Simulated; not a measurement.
Free-standing sheet of PbO (a trial structure of the puckered type), cell area 12.794 Å²:

```
CELL_PARAMETERS angstrom
3.61293 0.00000 0.00000
0.00000 3.54127 0.00000
0.00000 0.00000 30.00000
ATOMIC_POSITIONS crystal
Pb 0.07217 0.25000 0.54614
Pb 0.57217 0.75000 0.45386
O 0.48783 0.75000 0.52797
O 0.98783 0.25000 0.47203
```

Method: DFT PBE+D3(BJ), scalar-relativistic, plane waves, PAW. Cutoff 420 eV; k points 6×6×1 on the computed 4-atom cell (Γ-centred); Gaussian smearing, width 0.02 eV; no spin polarisation. No periodic images along c.

In an external field along +c, atoms held, its energy changes by -7.548 meV a cell at +0.2 V/Å and by -7.548 meV at −0.2 V/Å.

Question: What dipole and polarisability along c does the sheet have?

Answer: ΔE = −pF − αF²/2. The odd part gives p = −[ΔE(+F) − ΔE(−F)]/(2F) = 0.0000 e·Å a cell (none within the accuracy). The even part gives α = −[ΔE(+F) + ΔE(−F)]/F² = 0.3774 e·Å²/V.

Question: What thickness does that polarisability stand for?

Answer: α/(ε0·A) = 0.3774 × 180.95/12.794 = 5.34 Å. For a slab of thickness t and dielectric constant ε this equals t(1 − 1/ε), so it is the thickness over which the sheet would screen the field wholly.

Question: Predict the energy change at +0.35 V/Å.

Answer: −p·0.35 − α·0.35²/2 = -23.12 meV; the calculation gives -23.13 meV, so the response is still linear.

Spin-orbit coupling is left out, which matters for the bands of heavy elements.

Wall times with 4 atoms in the input: PBE+D3(BJ) cell relaxation, 31 s; PBE+D3(BJ) single point (3 runs), 34 to 36 s each. They ran on one thread (processor not recorded). Launch command: `dft run input.yaml --threads 1 --pin off --max-ram 3072MiB --backend cpu --events-out ev --progress --plain --runs-dir out`. This isn't a like-for-like benchmark. The program was a development build.
